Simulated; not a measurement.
## CdI2-type NiF₂

Computed with an electronic-structure code (plane waves, PAW, 420 eV cutoff): PBE+U (U_eff = 6.2 eV on Ni 3d), scalar-relativistic, collinear spin, 10×10×6 k-mesh, Gaussian smearing of 0.05 eV. The datasets are the program's generated set soft_2.

```
Ni F
1.0
     3.12729    0.00000    0.00000
    -1.56364    2.70831    0.00000
     0.00000    0.00000    5.11952
Ni F
1 2
Direct
  0.00000 0.00000 0.00000
  0.33333 0.66667 0.19211
  0.66667 0.33333 0.80789
```

This is a trial structure; measured cells of the compound in the Crystallography Open Database are in space group P42/mnm.

Magnetic state: ferromagnetic, site spin moments Ni 1.76; F 0.08 μB.

At this volume the pressure is -0.05 GPa.

Elastic constants come from the stress of slightly strained cells with relaxed atoms, in GPa, Voigt order xx, yy, zz, yz, xz, xy in the Cartesian frame of the vectors above.

Task: Give the elastic tensor.

Result: 
```
122.8  34.5   1.1  -0.6   0.0   0.0
 34.5 122.8   1.1   0.6   0.0   0.0
  1.1   1.1   2.9   0.0   0.0   0.0
 -0.6   0.6   0.0   0.2   0.0   0.0
  0.0   0.0   0.0   0.0   0.2  -0.6
  0.0   0.0   0.0   0.0  -0.6  44.2
```

Task: Is the crystal mechanically stable, and what are its polycrystalline moduli?

Result: Barely stable, as one strain costs little beside K, so the averaged shear moduli are uncertain: the smallest eigenvalue of the tensor is 0.2 GPa. Hill averages: K = 19.3 GPa, G = 11.8 GPa, E = 29 GPa, ν = 0.25.

Run time: 3.1 min on 2 threads of Arm Neoverse V2, with other jobs on the host, peak memory 0.62 GiB.

With a Hubbard U or exact exchange the result depends on the state in which the open shell ends, and a lower one can't be excluded. Site moments are of spin, integrated over atomic spheres. The moments were started parallel, and the real magnetic order may be another.
